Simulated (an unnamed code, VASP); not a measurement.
## Two plane-wave programs on CsH

The input INCAR:

```
SYSTEM = CsH
ALGO     = Fast           ! electronic algorithm
EDIFF    = 1E-6           ! SCF threshold, eV
ENCUT    = 520            ! plane-wave cutoff, eV
GGA      = PE             ! functional
ISIF     = 2              ! what is computed and relaxed
ISMEAR   = 0              ! smearing method
LASPH    = .TRUE.         ! aspherical terms in the spheres
LCHARG   = .FALSE.        ! write CHGCAR
LREAL    = .FALSE.        ! projectors in reciprocal space
LWAVE    = .FALSE.        ! write WAVECAR
NBANDS   = 12             ! bands
NELM     = 60             ! most SCF steps
PREC     = Accurate       ! precision mode
SIGMA    = 0.001          ! smearing width, eV
```

Contents of KPOINTS:

```
k-points
0
G
  6 6 6
  0 0 0
```

File POSCAR:

```
CsH
1.0
    0.0000000000      3.1892664411      3.1892664411
    3.1892664411      0.0000000000      3.1892664411
    3.1892664411      3.1892664411      0.0000000000
Cs H
1 1
Direct
    0.0000000000      0.0000000000      0.0000000000
    0.5000000000      0.5000000000      0.5000000000
```

Input for the unnamed code:

```yaml
crystal:
  lattice:
    - [0.0, 3.1892664411, 3.1892664411]
    - [3.1892664411, 0.0, 3.1892664411]
    - [3.1892664411, 3.1892664411, 0.0]
  atoms:
    - { symbol: Cs, position: [0.0, 0.0, 0.0] }
    - { symbol: H, position: [0.5, 0.5, 0.5] }
kpoints:
  mp_grid: { grid: [6, 6, 6] }
hamiltonian:
  xc: pbe
scf:
  occupations: { method: gaussian, width: 0.001 }
  n_extra_bands: 4
output:
  forces: true
  stress: true
  eigenvalues: true
```

Alike in both runs: task single point; functional PBE; k mesh 6 × 6 × 6; occupations gaussian, width 0.001 eV; no spin polarisation.

|  | VASP | unnamed code |
| --- | --- | --- |
| version | VASP 6.6.1 | unnamed code |
| potentials or method | VASP PAW PBE potentials, release 64 (Cs_sv, H) | plane waves |
| plane-wave cutoff (eV) | 520 | 420 |
| valence electrons in the cell | 10 | 10 |

|  | VASP | unnamed code | unnamed code less VASP |
| --- | --- | --- | --- |
| gap on the k mesh at the Fermi level (eV) | 2.31 | 2.33 | +0.018 |
| pressure (GPa) | 0.3 | 0.3 | -0.02 |

With one functional, cell and mesh, what is left measures potentials, basis and numerics.

Caveats: spin-orbit coupling is left out, which moves the levels of the heavy elements. A k mesh can miss the band edges.

Run times:

|  | unnamed code | VASP |
| --- | --- | --- |
| wall time | 0.31 s | not given |
| run on | 4 threads | 1 core |
| processor | not recorded | Intel Xeon Platinum 8375C (Ice Lake) |
| launch command | `dft run input.yaml --threads 4 --pin off --max-ram 3686MiB --backend cpu --events-out ev --progress --plain --runs-dir out` | `mpirun -np 1 vasp_std > vasp.out` |

Each time is that of a single run on a shared host, so it is rough. A time includes anything else that the run computed. The unnamed code was a development build.
